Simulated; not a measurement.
# SmCu5: the cost of one run

All numbers below are computed with an electronic-structure code (DFT, PBE, with U_eff = 4.04 eV on Cu d, U_eff = 6.93 eV on Sm f, no spin polarisation, plane waves, PAW).

1 further run of the same task is left out (set aside as unsound or not needed).

## (1) The cell

It takes space group P6/mmm (No. 191, hexagonal). Conventional cell: a = 5.104 Å, b = 5.104 Å, c = 4.216 Å, α = 90.00°, β = 90.00°, γ = 120.00°. Cu (site symmetry -6m2) is surrounded by 9 Cu at 2.57 to 2.95 Å and 3 Sm at 2.95 Å. Around Cu (site symmetry mmm) lie 8 Cu at 2.55 to 2.57 Å. Around Sm (site symmetry 6/mmm) lie 18 Cu at 2.95 to 3.31 Å.

Coordinates:

```
Cu Sm
1.0
     2.55206    4.42030    0.00000
    -2.55206    4.42030    0.00000
     0.00000    0.00000    4.21623
Cu Sm
5 1
Cartesian
  -0.0003 2.9470 0.0000
  -0.0003 5.8936 0.0000
  0.0000 4.4203 2.1081
  1.2760 2.2102 2.1081
  -1.2760 2.2102 2.1081
  0.0000 0.0000 0.0000
```

It is a restart: the density comes from an earlier run on this cell. A search with spin found a lower state; this run holds spin off, which is a constraint.

## (2) The run

File input.yaml:

```yaml
crystal:
  lattice:
    - [2.55206179, 4.4203001, 0.0]
    - [-2.55206179, 4.4203001, 0.0]
    - [0.0, 0.0, 4.21622752]
  atoms:
    - { symbol: Cu, position: [0.3333, 0.3334, 0.0] }
    - { symbol: Cu, position: [0.6666, 0.6667, 0.0] }
    - { symbol: Cu, position: [0.5, 0.5, 0.5] }
    - { symbol: Cu, position: [0.5, 0.0, 0.5] }
    - { symbol: Cu, position: [0.0, 0.5, 0.5] }
    - { symbol: Sm, position: [0.0, 0.0, 0.0] }
  symmetry: { detect: false, time_reversal: true }
kpoints:
  mp_grid: { grid: [5, 5, 6], shift: [0, 0, 0] }
magnetization:
  spin_polarized: false
scf:
  occupations: { method: fermi_dirac }
  lower_state_search: "off"
  max_iter: 200
hamiltonian:
  pseudopotentials: { kind: paw }
  xc: pbe
  hubbard:
    projectors: all-electron-ortho-atomic
    sites:
      - { species: Cu, l: d, u_eff: 4.04 }
      - { species: Sm, l: f, u_eff: 6.93 }
basis:
  ecutwfc: 420
  fft_grid_basis: typed
output:
  forces: true
  stress: true
  eigenvalues: true
  bader: true
  populations: true
  elf: true
  write_potential: true
  volumetric_format: npy
  dos:
    e_range: [-12, 8]
    de: 0.05
    projected: { site_lists: { Cu: [Cu], Sm: [Sm] } }
checkpoint:
  read: saved_state
```

What time and memory should one allow on 1 thread of an x86-64 CPU, shared host?

About 4.3 min, with a peak of 0.85 GiB.
